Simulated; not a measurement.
# RuF3: a short molecular-dynamics run

A trajectory of RuF3, a distorted structure with 8 atoms that was not relaxed first: 30 steps of 1 fs under a Nosé-Hoover thermostat at 100 K.

All numbers below are computed with an electronic-structure code (DFT PBE, plane waves, PAW, scalar-relativistic, no spin polarisation).

## Step 1: The system as given

The cell holds 8 atoms (F6Ru2): a = 4.814 Å, b = 5.009 Å, c = 5.381 Å, α = 117.60°, β = 63.48°, γ = 120.20°.

Structure file:

```
Ru F
1.0
    -0.05293   -2.67439    4.00271
     2.30555   -1.67480   -4.11944
     3.08562    1.70044    4.06718
Ru F
2 6
Direct
  0.00424 0.01144 0.01889
  0.45808 0.48941 0.49910
  0.34275 0.91593 0.81669
  0.11279 0.25893 0.76662
  0.82235 0.63051 0.71264
  0.61773 0.12982 0.24264
  0.93971 0.75212 0.27364
  0.21330 0.34327 0.22121
```

## Step 2: Dynamics

Input file input.yaml:

```yaml
crystal:
  lattice:
    - [-0.052929, -2.674387, 4.00271]
    - [2.305546, -1.674795, -4.119445]
    - [3.08562, 1.700442, 4.067183]
  atoms:
    - { symbol: Ru, position: [0.00424, 0.011435, 0.018889] }
    - { symbol: Ru, position: [0.458079, 0.489406, 0.4991] }
    - { symbol: F, position: [0.342747, 0.915927, 0.816687] }
    - { symbol: F, position: [0.112791, 0.258927, 0.766621] }
    - { symbol: F, position: [0.82235, 0.63051, 0.712636] }
    - { symbol: F, position: [0.617733, 0.12982, 0.242643] }
    - { symbol: F, position: [0.93971, 0.752122, 0.273638] }
    - { symbol: F, position: [0.213296, 0.343267, 0.221208] }
kpoints:
  mp_grid: { grid: [4, 4, 3], shift: [0.5, 0.5, 0.5] }
magnetization:
  spin_polarized: false
scf:
  occupations: { method: cold, width: 0.15 }
hamiltonian:
  pseudopotentials: { kind: paw }
  xc: pbe
basis:
  ecutwfc: 420
md:
  timestep: 1.0
  n_steps: 30
  ensemble: nvt_nose_hoover
  temperature: 100.0
  initial_velocities: maxwell_boltzmann
  seed: 899978
```

Launch:

```bash
> dft run input.yaml --threads 2 --pin off --max-ram 2560MiB --backend cpu --events-out ev --progress --plain --runs-dir out
```

What does the calculation give? Wanted: temperature, first and last step; temperature, second half; potential energy, second half; largest change of the conserved energy; mean square displacement, second half.

**Answer**, as computed:

| quantity | value |
| --- | --- |
| length | 30 steps of 1 fs |
| temperature, first and last step | 100 and 1464 K |
| temperature, second half | mean 1861 K, from 1464 to 2537 K |
| potential energy, second half | -393 meV/atom from the start |
| largest change of the conserved energy | 2.11 meV/atom |
| mean square displacement, second half | F 0.109, Ru 0.014 Å² |

Against a set 100 K the second half averages 1861 K, going from 2537 to 1464 K over that half; the potential energy of that half lies 393 meV/atom under the start, so the atoms have moved to lower-lying arrangements, and the energy set free heats the cell. The conserved energy strays from its start by at most 2.11 meV/atom, 0.9 % of the mean kinetic energy, so a step of 1 fs is short enough over this time. The farthest move is 0.62 Å against a mean nearest distance of 1.9 Å: a large displacement, and the run is too short to tell whether atoms leave their places. Settings off the usual here: kpoints.mp_grid.shift. Averages from a run of 30 fs with 8 atoms are rough. The k-mesh is coarse for this cell.

Time and hardware: the run behind this (8 atoms in its input) needed 3.5 min (wall time) on 2 threads (processor not recorded). The program was a development build.
